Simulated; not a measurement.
Cu Kα1 powder pattern (kinematic, no thermal factors).
```csv
2θ (°),relative intensity,assignment
24.49,3,1 1 1
28.35,100,2 0 0
40.52,78,2 2 0
47.92,2,3 1 1
50.19,28,2 2 2
58.65,13,4 0 0
66.40,37,4 2 0
73.71,28,4 2 2
87.67,9,4 4 0
```

The pattern is computed from a structure relaxed with DFT PBE, scalar-relativistic, plane waves, PAW, and for the lanthanide a 4f-in-core norm-conserving potential. No spin polarisation. Its elements are Tb, Tl.

Q: Give the structure.

A: TbTl.
Space group Fm-3m (No. 225). a = 6.291 Å, b = 6.291 Å, c = 6.291 Å, α = 90.00°, β = 90.00°, γ = 90.00°
```json
{"atom": "Tb", "site": "4b", "symmetry": "m-3m", "x": "0.5000", "y": "0.0000", "z": "0.0000"}
{"atom": "Tl", "site": "4a", "symmetry": "m-3m", "x": "0.0000", "y": "0.0000", "z": "0.0000"}
```

A pattern alone doesn't exclude other cells with like lines; this is the one computed.

Another cell of TbTl relaxed alike, in Pm-3m, lies 280 meV/atom lower, so this cell isn't the stable form at this level.

It was reached by relaxing an invented guess, and it needn't be the stable form of this composition.

The lanthanide is trivalent by construction, without f bands, f moments or other valences.

Wall-clock times with 2 atoms in the input, where recorded: PBE single point, 82 s; PBE cell relaxation (2 runs), 72 s to 1.9 min each. They ran on one thread of Intel Xeon at 2.5 GHz (Skylake/Cascade Lake). This isn't a like-for-like benchmark. The hosts were shared with other jobs. The program was a development build.
